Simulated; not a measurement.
All numbers below come from an electronic-structure code, DFT PBE, scalar-relativistic, plane waves, PAW. All cells share a 420 eV cutoff and Γ-centred k meshes spaced at most about 0.3 Å⁻¹ (about 0.25 or finer for metals, 2π included). No spin polarisation.

These are static total energies at zero pressure.

Task: Order these relaxed structures of Ge2Bi2O by energy, lowest first, with the energy over the lowest of them.
A.

```
CELL_PARAMETERS angstrom
-1.57690 3.06249 6.01833
1.57690 -3.06249 6.01833
1.57690 3.06249 -6.01833
ATOMIC_POSITIONS crystal
Ge 0.37508 0.87508 0.50000
Ge 0.62492 0.12492 0.50000
Bi 0.86901 0.86901 0.00000
Bi 0.13099 0.13099 0.00000
O 0.50000 0.50000 0.00000
```

B.

```
CELL_PARAMETERS angstrom
2.87645 -6.82538 0.00000
2.87645 6.82538 0.00000
0.00000 0.00000 3.27131
ATOMIC_POSITIONS crystal
Ge 0.13154 0.86846 0.00000
Ge 0.86846 0.13154 0.00000
Bi 0.38910 0.61090 0.50000
Bi 0.61090 0.38910 0.50000
O 0.00000 0.00000 0.00000
```

C.

```
CELL_PARAMETERS angstrom
4.36957 0.00000 0.00000
-2.18478 3.78416 0.00000
0.00000 0.00000 9.26023
ATOMIC_POSITIONS crystal
Ge 0.00000 0.00000 0.19287
Ge 0.00000 0.00000 0.80713
Bi 0.66667 0.33333 0.67409
Bi 0.33333 0.66667 0.32591
O 0.00000 0.00000 0.00000
```

D.

```
CELL_PARAMETERS angstrom
5.86584 -3.58782 0.00000
5.86584 3.58782 0.00000
0.00000 0.00000 6.99613
ATOMIC_POSITIONS crystal
Ge 0.98256 0.28912 0.77077
Ge 0.71088 0.01744 0.77077
Ge 0.28912 0.98256 0.27077
Ge 0.01744 0.71088 0.27077
Bi 0.36666 0.91512 0.66771
Bi 0.08488 0.63334 0.66771
Bi 0.91512 0.36666 0.16771
Bi 0.63334 0.08488 0.16771
O 0.74842 0.25159 0.68354
O 0.25159 0.74842 0.18354
```

Result: C (0 meV/atom), D (12 meV/atom), B (39 meV/atom), A (121 meV/atom). Forms: C P-3m1; D Cmc2_1; B Cmmm; A Immm. Counting Bi or Ge atoms around O (for each partner element, those within 1.25 times its shortest distance or 1.15 times the sum of covalent radii, where it is the nearest in units of that sum or under 1.3): C has O 2; D has O 2; B has O 2; A has O 4. All come from invented guesses.

The k mesh leaves some 4 meV/atom of noise in the energy of each metallic cell. Weakly bound directions are ill-defined at this level, which has no dispersion term (P-3m1, Cmmm), and this can change margins and order among such cells. Spin–orbit coupling, which can matter for Bi, is left out. Cells relaxed within their symmetry can be saddle points. Some candidate types were left out of the draw beforehand, so a known form may be missing.
